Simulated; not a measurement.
The computed numbers are results of PBEsol, scalar-relativistic (collinear spin) in a plane-wave PAW code at 420 eV, 10×10×10 k-mesh, Gaussian smearing of 0.05 eV; PAW files: the program's generated set soft_2.

A crystal of composition XN, relaxed at this level of theory, gives this pattern between 10° and 80°.

Cu Kα1 powder pattern (kinematic, no thermal factors).
| 2θ (°) | relative intensity |
| --- | --- |
| 31.32 | 100 |
| 36.32 | 64 |
| 52.31 | 46 |
| 62.25 | 46 |
| 65.35 | 16 |
| 77.13 | 7 |

Which lattice and cell does the pattern come from?

Cubic, space group Fm-3m (No. 225), a = 4.943 Å, b = 4.943 Å, c = 4.943 Å, α = 90.00°, β = 90.00°, γ = 90.00°. The line positions fix the lattice at most, not the space group, and lines under 1 % of the strongest aren't listed; this is the group of the computed cell.

A compound XN has these computed properties.

| Item | Value |
| --- | --- |
| Band gap | zero (metallic) |
| Density of states at the Fermi level | 0.25 states/(eV·atom) |
| Magnetic state | ferromagnetic (the only order tried) |
| Site spin moments | X 6.30; N -0.13 μB |
| Spin moment of the cell | 6.85 μB |
| f electrons (orthogonalised atomic orbitals) | X 7.09 |

Sites: X on 4b, N on 4a.

Which element is X?
A. Pa
B. Ac
C. Cm
D. Th

C. X is Cm, so the compound is CmN.

The cell was built from a prototype; rock salt is the usual structure of such lanthanide and actinide compounds.

Without a U the 5f levels of Cm lie too near the Fermi level, so their share of the states there, and what hangs on it, is overstated. No spin–orbit coupling, a notable omission for heavy elements. Site moments are of spin, integrated over atomic spheres. No antiparallel order was tried.

The run behind this (2 atoms in its input, 2 SCF iterations) needed 2.6 s of wall time on 4 threads (processor not recorded). The program was a development build.
